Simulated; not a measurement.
The calculation used an electronic-structure code, DFT PBE, scalar-relativistic, plane waves, PAW. Settings: cutoff 420 eV, Γ-centred meshes spaced at most about 0.3 Å⁻¹, and about 0.25 Å⁻¹ or finer for metals (2π included), Gaussian smearing. No spin polarisation.

Energies over the elements count from the elements' standard structures at the same level, with no fitted energy shifts.

Temperature and zero-point effects are left out. For metals, differences of a few meV/atom aren't resolved. Spin–orbit coupling, which can matter for Sb, is left out. The zero gap of In3SbAs2 P3m1, InAs F-43m, InSb F-43m may come from the functional, which often closes small gaps. The reference form of As is held partly by dispersion forces, which this level lacks.

The competitors are the elements and 9 reference phases of this chemical system (from databases or known types, among them In2Sb, In2SbAs, In3As, In3Sb, In5Sb3, InAs, InSb, InSb3), relaxed at the same level; other known phases may be missing.

**Question.** Find a crystal containing In, Sb and As that lies within 0.1 eV/atom of the hull of database phases or under it, and is metallic.

**Answer.** In3SbAs2, space group P3m1 (No. 156), at -0.183 eV/atom against the elements, with no gap on its mesh. Around In on its first site lie 4 As at 2.69–2.72 Å; In on its second site is surrounded by 3 As at 2.72 Å and 1 Sb at 2.87 Å; around Sb lie 4 In at 2.80–2.87 Å; As on its first site has 4 In at 2.69–2.72 Å; 2 more sites not described.

```
In Sb As
1.0
     4.48101    0.00000    0.00000
    -2.24050    3.88066    0.00000
     0.00000    0.00000   10.99113
In Sb As
3 1 2
Direct
  0.00000 0.00000 0.00025
  0.33333 0.66667 0.67895
  0.66667 0.33333 0.31995
  0.33333 0.66667 0.41821
  0.00000 0.00000 0.75587
  0.66667 0.33333 0.07677
```

The lowest competing mixture:

```
phase      space group  source  share of atoms  ΔE_f (eV/atom)
 InAs  F-43m (No. 216)     COD          0.6667          -0.244
 InSb  F-43m (No. 216)     COD          0.3333          -0.128
```

The candidate lies 22 meV/atom above it. The candidate matches no cell in the subsets of the Crystallography Open Database and the Materials Project at hand. Such a margin is small enough for a metastable phase. Checks: phonons real on a 2×2×1 q mesh, imaginary between its points (to 6i cm⁻¹, which can come from the interpolation). The answer needn't be unique; the calculation gave this one.
